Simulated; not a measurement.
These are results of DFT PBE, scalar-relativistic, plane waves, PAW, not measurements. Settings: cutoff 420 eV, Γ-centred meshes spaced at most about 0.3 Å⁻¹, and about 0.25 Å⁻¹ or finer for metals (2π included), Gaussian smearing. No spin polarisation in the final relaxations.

These are static total energies at zero pressure. All come from trial cells, and lower structures may exist.

Problem. These unrelaxed guesses for HfBeS₃ are each relaxed within their symmetry. Order them by the energy at which they end, lowest first.
A.

```xyz
5
Lattice="4.4530 0.0000 0.0000 0.0000 4.4530 0.0000 0.0000 0.0000 4.4530" Properties=species:S:1:pos:R:3 pbc="T T T"
Hf    0.0000    0.0000    0.0000
Be    2.2265    2.2265    2.2265
S     0.0000    2.2265    2.2265
S     2.2265    2.2265    0.0000
S     2.2265    0.0000    2.2265
```

B.

```xyz
5
Lattice="4.4519 0.0000 0.0000 0.0000 4.4519 0.0000 0.0000 0.0000 4.4519" Properties=species:S:1:pos:R:3 pbc="T T T"
Hf    0.0000    0.0000    0.0000
Be    2.2259    2.2259    2.2259
S     2.2259    0.0000    0.0000
S     0.0000    2.2259    0.0000
S     0.0000    0.0000    2.2259
```

Solution. A (ends in Pm-3m, cubic perovskite type, 0 meV/atom), B (ends in Pm-3m, cubic perovskite type, 252 meV/atom).

These runs have no spin–orbit coupling, which can matter for Hf. Cells relaxed within their symmetry can be saddle points. Some candidate types were left out of the draw beforehand, so a known form may be missing.

Of two of the runs behind this (PBE cell relaxation; inputs of 5 atoms), the shorter took 25 s of wall time and the longer 28 s, on one thread of Arm Neoverse V1. Launch command: `dft run input.yaml --threads 1 --pin off --max-ram 2048MiB --backend cpu --events-out ev --progress --plain --runs-dir out`. The hosts were shared with other jobs. The program was a development build.
